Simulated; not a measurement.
An input:

```yaml
crystal:
  lattice:
    - [2.7980446832, 0.0, 0.0]
    - [-1.3990223416, 2.4231777766, 0.0]
    - [0.0, 0.0, 9.323464832]
  atoms:
    - { symbol: Si, position: [0.0, 0.0, 0.0] }
    - { symbol: Si, position: [0.0, 0.0, 0.5] }
    - { symbol: Si, position: [0.3333333333, 0.6666666667, 0.25] }
    - { symbol: Si, position: [0.6666666667, 0.3333333333, 0.75] }
hamiltonian:
  xc: blyp
  pseudopotentials:
    kind: paw
    paw:
      Si: "pseudopotentials/Si.paw"
basis:
  ecutwfc: 420
  fft_grid_basis: typed
kpoints:
  mp_grid: { grid: [14, 14, 4], shift: [0, 0, 0] }
magnetization:
  spin_polarized: false
scf:
  occupations: { method: fermi_dirac, width: 0.1 }
  lower_state_search: "off"
output:
  stress: true
```

Terminal output

```
Engine: dft, aarch64-unknown-linux-gnu
Pseudopotentials: kind: paw
Pseudopotential: Si, paw, valence charge 4, recommended cutoff 420 eV (normal) 
Functional definition: BLYP
  parameter beta = 0.0042
  parameter a = 0.04918
  parameter b = 0.132
  parameter c = 0.2533
  parameter d = 0.349
  exchange = b88_x(beta = beta)
  correlation = lyp_c(a = a, b = b, c = c, d = d)
Crystal: 4 atoms, lattice volume = 63.215 Å³
Basis set: ecut = 420 eV, 1267 PW (Γ), exchange–correlation on 40×40×128 points (8 copies of the dense FFT grid, shifted against one another)
Bands: 12, of which v1, the nominal top of the filled ones, is band 8 counted from 1 (7 counted from 0)
Symmetry: 24 space group operations
Space group: P63/mmc (ITA 194), of the structure as read, at distance tolerance 4.0e-5 Å
k-points: 72 of 784
Non-local potential: Si, projectors of the file, l = 0: 2, l = 1: 2, l = 2: 2
PAW form: soft (Blöchl's): semilocal exchange-correlation on the pseudo side does not see the compensation charge
PAW frozen core: Si, regenerated for the run's functional, and the local potential with it (the file was generated under x = pbe(κ = 0.804, μ = 0.2195149727645171), c = pbe(β = 0.06672455060314922))
PAW one-centre angular grid: Si, 110 points (default); XC on 64 Gauss nodes
Initial density: superposition of atomic densities (neutral atoms: chi_scale 0, normalization atom), corrected by the library's trained network
Initial wavefunctions: pseudopotential atomic-orbital guess
Functional: x = b88, c = lyp
SCF iter   1: F=—  HF=-2554.069089 eV  |F-HF|=—  |Δ(HF+E_count)|=         —  Δρ=8.67e-3  dr2=5.14e-2  ethr=1.77e-3  ⟨swp⟩=6.0  Hψ=12917  notcnv=0
automatic band count: the SCF goes on with 16 bands, as 12 were too few: the levels above may hold too much charge
SCF iter   2: F=—  HF=-2554.059355 eV  |F-HF|=—  |Δ(HF+E_count)|=   9.73e-3  Δρ=5.45e-3  dr2=2.09e-2  ethr=3.21e-4  ⟨swp⟩=1.0  Hψ=1728  notcnv=0
SCF iter   3: F=—  HF=-2554.053608 eV  |F-HF|=—  |Δ(HF+E_count)|=   5.75e-3  Δρ=2.92e-4  dr2=4.50e-5  ethr=1.30e-4  ⟨swp⟩=2.0  Hψ=1634  notcnv=0
SCF iter   4: F=—  HF=-2554.053639 eV  |F-HF|=—  |Δ(HF+E_count)|=   3.08e-5  Δρ=4.36e-5  dr2=2.86e-6  ethr=2.81e-7  ⟨swp⟩=2.0  Hψ=1639  notcnv=0
SCF iter   5: F=—  HF=-2554.053639 eV  |F-HF|=—  |Δ(HF+E_count)|=   3.38e-7  Δρ=1.00e-5  dr2=1.38e-7  ethr=1.79e-8  ⟨swp⟩=2.4  Hψ=1458  notcnv=0
SCF iter   6: F=-2554.053639 eV  HF=-2554.053639 eV  |F-HF|=1.53e-9  |Δ(HF+E_count)|=   8.71e-9  Δρ=1.70e-6  dr2=1.41e-9  ethr=6.25e-10  ⟨swp⟩=4.0  Hψ=3008  notcnv=0
SCF 1 converged in 6 iterations: F = -2554.053639 eV  dr2 = 1.41e-9
SCF converged after 6 iterations
Free energy (F): -2554.053639 eV
Harris-Foulkes:  -2554.053639 eV  (|F-HF|=1.53e-9)
Internal energy: -2553.986084 eV  (E = F + TS)
E sigma→0 (E₀):  -2554.019861 eV
Entropy (-TS):   -0.067555 eV (-16.889 meV/atom)
Fermi energy:    9.977646 eV
--- Per-component energies (eV) ---
  E_band       = 73.893669
  E_kinetic    = 159.262434
  E_local      = -9.429250  (includes V_loc(G=0)·N_el)
  E_nonlocal   = 107.512112
  E_hartree    = 2.950481
  E_xc         = -216.542923
  E_vxc        = -180.929955  (∫ρ·V_xc dr)
  E_paw        = -2067.493686  (= ΣΔE_a)
  E_vpaw       = -8.422629  (= ΣTr[D̂ρ^β])
  E_aug_tail   = 0.000029  (compensation charges beyond the density's cutoff)
  E_ewald      = -530.303071
  E_core_change = 0.057791  (= ΣΔE_core)
  E_smearing   = -0.067555  (= −TS)
  E_closure    = -0.000000  (closes the sum)
  Σ components = -2554.053639   (vs F -2554.053639, Δ=0.00e0)
--- Stress (GPa, compression-positive) ---
        2.048447       0.000000       0.000000
        0.000000       2.048447       0.000000
        0.000000       0.000000       3.575111
  P = ⅓ Tr σ = 2.5573 GPa (25.573 kbar)
```

The BLYP equation of state behind this (4 atoms in its input) took 1.9 s of wall time on 2 threads (processor not recorded). The program was a development build.
